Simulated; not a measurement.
The elements of this relaxed trial crystal are hidden behind letters.

```
lattice vectors (Å)
   1.6325    0.9425   13.2493
  -1.6325    0.9425   13.2493
   0.0000   -1.8850   13.2493
fractional positions
X 0.5984 0.5984 0.5984
X 0.2019 0.2019 0.2019
X 0.4016 0.4016 0.4016
X 0.7981 0.7981 0.7981
X 0.0000 0.0000 0.0000
Z 0.8998 0.8998 0.8998
Z 0.1002 0.1002 0.1002
```

The calculation used an electronic-structure code, DFT PBE, scalar-relativistic, plane waves, PAW. Plane waves to 420 eV, a 12×12×12 mesh through Γ for the 7-atom cell and 0.10 eV Gaussian smearing; no spin polarisation.

* Space group: R-3m (No. 166)
* Conventional cell: a = 3.265 Å, c = 39.748 Å
* Volume per atom: 17.47 Å³
* Density: 6.57 g/cm³
* Energy over the elements: −0.99 eV/atom
* Gap on the 12×12×12 mesh of the 7-atom cell: 0 eV (a metal)

Energies are uncorrected and count from the elements' standard states at the same level.

**Question.** X is a d-block element of period 5 and Z is a p-block element of period 2. Which elements are they?

**Answer.** X = Zr, Z = N, so the formula is Zr5N2. Density times volume gives a mean mass of 6.57 × 17.47/1.6605 = 69.1 u per atom, and this set has 69.2 u. Among the elements that the hints allow, noble gases aside, only these give it. Zr on a site of symmetry 3m is surrounded by 3 N at 2.27 Å and 12 Zr at 3.14–3.30 Å; Zr on a second site of symmetry 3m is surrounded by 3 N at 2.26 Å and 12 Zr at 3.14–3.38 Å; N is surrounded by 6 Zr at 2.26–2.27 Å; 1 more site not described.

A structure relaxed within its symmetry needn't be a true minimum. Another cell of the same search, in P6_3/mmc, lies 12 meV/atom lower, so this cell isn't the stable form at this level.

Wall-clock times, where recorded: PBE single point (7 atoms), 25 s; PBE cell relaxation (3 runs, 7 to 14 atoms), 32 s to 3.4 min each. They ran on one thread of Intel Xeon 6975P-C (Granite Rapids). Launch command: `dft run input.yaml --threads 1 --pin off --max-ram 2560MiB --backend cpu --events-out ev --progress --plain --runs-dir out`. The times give a sense of scale, and aren't a controlled comparison. The hosts were shared, and the program was a development build.
